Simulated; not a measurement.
Notes on Cs2KLuF6

```
CELL_PARAMETERS angstrom
0.00000 4.77154 4.77154
4.77154 0.00000 4.77154
4.77154 4.77154 0.00000
ATOMIC_POSITIONS crystal
F 0.77500 0.22500 0.22500
F 0.22500 0.77500 0.22500
F 0.22500 0.77500 0.77500
F 0.77500 0.22500 0.77500
F 0.22500 0.22500 0.77500
F 0.77500 0.77500 0.22500
K 0.50000 0.50000 0.50000
Lu 0.00000 0.00000 0.00000
Cs 0.25000 0.25000 0.25000
Cs 0.75000 0.75000 0.75000
```

Method: PBE, no spin polarisation; PAW, plane waves to 420 eV, 5×5×5 Γ-centred mesh, gaussian occupations (width 0.0236 eV), atoms fixed.

- Formation energy: -3.31 eV an atom against the elements' usual phases (free molecules for gases, crystals otherwise, with no correction for O₂ or N₂), so it is bound against them; other compounds may still compete. Relaxing would lower it.
- Stress: The pressure is 0.2 GPa (compression positive), so with the atoms held at these fractions the cell is close to zero pressure.
- Contacts: F–Lu at 2.15 Å: least valence density 0.51 e/Å³ and ELF 0.12 there. K–F at 2.62 Å: least valence density 0.13 e/Å³ and ELF 0.04 there, a closed-shell (ionic or weak) contact. Cs–F at 3.38 Å: least valence density 0.05 e/Å³ and ELF 0.02 there, a closed-shell (ionic or weak) contact. Both are smooth PAW fields, read partly inside the augmentation spheres.
- Charges: Bader charges in e: Cs +0.91, K +0.88, Lu +2.27, F -0.83. In the mean Lu gives up most and F takes most.
- Electronic structure: The gap is 5.67 eV, direct at the points sampled.

Origin: a known structure type with other elements, at an estimated volume, so it need not be a known compound.

Time and hardware: the run behind this (10 atoms in its input) needed 73 s (wall time) on one thread (processor not recorded). The program was a development build.
